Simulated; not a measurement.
A field-response calculation (clamped ions) of CaTiO₃ built on the cubic perovskite prototype with the program, at the level r2SCAN. The cell was relaxed with r2SCAN and then strained (uniaxial +4.0 % along z, other directions held), with the atoms relaxed again with r2SCAN; k points keep the names of the unstrained zone.

```yaml
crystal:
  lattice:
    - [3.8520182937, 0.0, 0.0]
    - [0.0, 3.8520182937, 0.0]
    - [0.0, 0.0, 4.0060990255]
  atoms:
    - { symbol: Ca, position: [0.0, 0.0, 0.0] }
    - { symbol: Ti, position: [0.5, 0.5, 0.5] }
    - { symbol: O, position: [0.5, 0.5, 0.0] }
    - { symbol: O, position: [0.5, 0.0, 0.5] }
    - { symbol: O, position: [0.0, 0.5, 0.5] }
kpoints:
  mp_grid: { grid: [6, 6, 6] }
hamiltonian:
  xc: r2scan
scf:
  occupations: { method: fixed }
dielectric: {}
```

The output follows, shortened, with numbered blanks.
```
Pseudopotential: Ca, paw, valence charge 10, recommended cutoff 500 eV (meta_gga)
Pseudopotential: Ti, paw, valence charge 12, recommended cutoff 500 eV (meta_gga)
Pseudopotential: O, paw, valence charge 6, recommended cutoff 500 eV (meta_gga)
Functional definition: r2SCAN
Crystal: 5 atoms, lattice volume = 59.443 Å³
Basis set: ecut = 500 eV, 1523 PW (Γ)
Bands: 25, of which v1, the nominal top of the filled ones, is band 20 counted from 1 (19 counted from 0)
Symmetry: 16 space group operations
k-points: 80 of 216 (irreducible under 2 space group operations, time reversal used)
SCF 1 converged in 10 iterations: F = -6040.821343 eV  dr2 = 8.76e-11
SCF 1 converged in 4 iterations: F = -6040.807265 eV  dr2 = 9.28e-9
Free energy (F): -6040.821343 eV
Fermi energy:    8.665899 eV
--- Dielectric response (ions clamped): 3 representative field directions + reference, inside a basis on a mesh of 512 k-points ---
  ε∞ (high-frequency dielectric tensor):
[1]
  Born effective charges Z* (e; rows j = field, columns β = displacement):
    site 0:
[2]
    site 1:
[3]
    site 2:
[4]
    site 3:
[5]
    site 4:
[6]
  ε∞ is read to err by 1.9e-2, Z* by 3.3e-2 e
```

**Question.** Fill in the blanks. They hold ε∞ (with the ionic part, where printed), the Born charges.

**Answer.**
```
[1]
        5.709919     0.000000     0.000000
        0.000000     5.709919     0.000000
        0.000000     0.000000     5.493401
[2]
         2.53112    0.00000    0.00000
         0.00000    2.53112    0.00000
         0.00000    0.00000    2.52624
[3]
         7.33849    0.00000    0.00000
         0.00000    7.33849    0.00000
         0.00000    0.00000    6.63138
[4]
        -2.00802    0.00000    0.00000
         0.00000   -2.00802    0.00000
         0.00000    0.00000   -5.29932
[5]
        -1.93369    0.00000    0.00000
         0.00000   -5.92789    0.00000
         0.00000    0.00000   -1.92915
[6]
        -5.92789    0.00000    0.00000
         0.00000   -1.93369    0.00000
         0.00000    0.00000   -1.92915
```

The clamped-ion dielectric constant comes out as 5.71 along x and y, 5.49 along z. Born charges, averaged over directions: Ca +2.53, Ti +7.10, O -3.26 to -3.11 e. The program notes that the ground state's band table doesn't vouch for all the bands that the response reads.

**Question.** It ran on 1 × NVIDIA H100 80GB HBM3 with 2 threads of AMD EPYC 7R13 Processor (Zen 3), with other jobs on the host. About how long did it take, and what peak of host memory did it reach?

**Answer.** About 50 s, with a peak of 1.9 GiB.

Spin-unpolarised throughout. Whether this structure exists isn't addressed.
